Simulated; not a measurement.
Level of theory: DFT PBE, scalar-relativistic, plane waves, PAW. Settings: cutoff 420 eV, Γ-centred meshes spaced at most about 0.3 Å⁻¹, and about 0.25 Å⁻¹ or finer for metals (2π included), Gaussian smearing. No spin polarisation in the final relaxations.

These are static total energies at zero pressure.

Two relaxed structures of Zr3SiO:

A.

```
Zr Si O
1.0
     4.36123    0.00000    0.00000
     0.00000    4.36123    0.00000
     0.00000    0.00000    6.67498
Zr Si O
3 1 1
Direct
  0.00000 0.50000 0.89456
  0.50000 0.00000 0.89456
  0.00000 0.00000 0.53684
  0.00000 0.00000 0.14018
  0.50000 0.50000 0.89386
```

B.

```
Zr Si O
1.0
     3.05841    0.00000    0.00000
     0.00000    3.05841    0.00000
     0.00000    0.00000   10.18555
Zr Si O
3 1 1
Cartesian
  0.0000 0.0000 0.0000
  0.0000 0.0000 3.3021
  0.0000 0.0000 6.8835
  1.5292 1.5292 5.0928
  1.5292 1.5292 0.0000
```

Task: Which is lower in energy, and by how much?

Result: B is lower, by 0.37 eV/atom. A has space group P4mm (No. 99), 25.4 Å³/atom and no gap on its mesh; B has space group P4/mmm (No. 123), 19.1 Å³/atom and no gap. Counting Si or Zr atoms around O (for each partner element, those within 1.25 times its shortest distance or 1.15 times the sum of covalent radii, where it is the nearest in units of that sum or under 1.3), A and B both have O 4. The denser one is the lower, and pressure would at first widen the difference. Both come from invented guesses. A third cell relaxed alike, in Pm-3m, lies 283 meV/atom below the lower of the two.

Cells relaxed within their symmetry can be saddle points.

Cost: 3 of the runs behind this (PBE cell relaxation; inputs of 5 atoms) took 20 s to 2.2 min of wall time each, on one thread of Arm Neoverse V1. Launch command: `dft run input.yaml --threads 1 --pin off --max-ram 2560MiB --backend cpu --events-out ev --progress --plain --runs-dir out`. The hosts were shared, so the times are rough. The program was a development build.
